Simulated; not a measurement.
Here is a calculation.

File input.yaml:

```yaml
crystal:
  lattice:
    - [1.64034611, -2.1180379, 0.0]
    - [1.64034611, 2.1180379, 0.0]
    - [0.0, 0.0, 4.3094211]
  atoms:
    - { symbol: W, position: [0.5, 0.5, 0.5] }
    - { symbol: C, position: [0.0, 0.0, 0.0] }
hamiltonian:
  xc: pbe
  pseudopotentials: { kind: paw }
kpoints:
  mp_grid: { grid: [10, 10, 6] }
scf:
  occupations: { method: gaussian, width: 0.018 }
output:
  forces: true
  stress: true
  eigenvalues: true
```

Potentials or basis: built-in PAW.

Command:

```sh
$ dft run input.yaml --threads 2 --pin off --max-ram 5632MiB --backend cpu --events-out ev --progress --plain --runs-dir out
```

Estimate the pressure.

-32.1 GPa.

Estimate the band gap on the k mesh.

none (metal or under the smearing width).

Stress tensor (GPa, compression positive):
```
-35.18   0.00   0.00
  0.00  -2.26   0.00
  0.00   0.00 -58.89
```

Caveat: the pressure on the cell as given is tens of GPa. Spin-orbit coupling is left out, which matters for the levels of W.

Timing: the PBE single point behind this (2 atoms in its input) took 1.1 s (wall time) on 2 threads of Arm Neoverse V2, with a peak memory of 0.32 GiB. The host was shared with other jobs. The program was a development build.
